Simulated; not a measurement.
Structure: MgCd2O3 as one 6-atom ordering (I4/mmm) on the rocksalt lattice, at its r2SCAN minimum. Space group I4/mmm (No. 139), tetragonal; conventional cell a = 3.247 Å, c = 13.672 Å, 12.01 Å³ an atom. Mg has 6 O at 2.14–2.30 Å; O has 1 Mg at 2.14 Å and 5 Cd at 2.30–2.43 Å; Cd has 6 O at 2.27–2.43 Å; O has 2 Cd at 2.27 Å and 4 Mg at 2.30 Å.

```cif
data_structure
_symmetry_space_group_name_H-M 'I4/mmm'
_symmetry_Int_Tables_number 139
_cell_length_a 3.2469
_cell_length_b 3.2469
_cell_length_c 13.6720
_cell_angle_alpha 90.000
_cell_angle_beta 90.000
_cell_angle_gamma 90.000
_cell_volume 144.13
loop_
_atom_site_label
_atom_site_type_symbol
_atom_site_symmetry_multiplicity
_atom_site_Wyckoff_symbol
_atom_site_fract_x
_atom_site_fract_y
_atom_site_fract_z
_atom_site_occupancy
Mg1 Mg 2 a 0.00000 0.00000 0.00000 1
O1 O 4 e 0.50000 0.50000 0.34341 1
Cd1 Cd 4 e 0.00000 0.00000 0.33420 1
O2 O 2 b 0.50000 0.50000 0.00000 1
```

3 runs of a plane-wave code on this cell differ in the functional (and in the settings that go with it). Levels are in eV from each run's valence top; v1 is the last filled band, c1 the first empty one.

Run A, mean stress -0.3 GPa (compression positive):
```
point     v4     v3     v2     v1    c1    c2
    Γ  -2.02  -1.37  -1.06  -1.06  1.76  6.40
    X  -2.48  -2.35  -2.23  -1.77  6.29  7.41
    P  -2.38  -2.28  -2.28  -1.78  6.38  7.23
```

Run B, mean stress -0.3 GPa (compression positive):
```
point     v4     v3     v2     v1    c1    c2
    Γ  -2.03  -1.36  -1.05  -1.05  2.45  7.16
    X  -2.49  -2.37  -2.25  -1.78  7.05  8.17
    P  -2.40  -2.30  -2.30  -1.80  7.14  7.99
```

Run C, mean stress 0.0 GPa (compression positive):
```
point     v4     v3     v2     v1    c1    c2
    Γ  -1.94  -1.35  -1.05  -1.05  0.93  5.34
    X  -2.36  -2.23  -2.13  -1.68  5.24  6.29
    P  -2.26  -2.18  -2.18  -1.69  5.32  6.15
```

Q: Match the runs to r2SCAN, HSE06, PBE0.

A: A is HSE06, B is PBE0, C is r2SCAN. In order of the gap: r2SCAN 0.93, HSE06 1.76, PBE0 2.45 eV. The stress vanishes for r2SCAN, which relaxed the cell.

The calculation is spin-unpolarised, and the structure need not be a phase that has been made.

The runs are scalar-relativistic, without spin-orbit coupling.

The program warns that its thresholds are loose for a hybrid's stress.

Wall time of the runs with 6 atoms in the input: PBE band structure, 6.5 s on 2 threads; r2SCAN single point, 12 s on 2 threads; r2SCAN relaxation, 49 s on 2 threads; PBE0 single point, 59 s on one NVIDIA H100 GPU, with 2 threads; HSE06 single point, 62 s on one NVIDIA H100 GPU, with 2 threads; PBE relaxation, 87 s on 2 threads. They ran on 2 threads of AMD EPYC 7R13 (Zen 3), plus one NVIDIA H100 GPU for 2 of the runs. Launch command of the longest: `dft run input.yaml --threads 2 --pin off --max-ram 20275MiB --backend cpu --events-out ev --progress --plain --runs-dir out`. The times give a sense of scale, and aren't a controlled comparison. The hosts were shared, and the program was a development build.
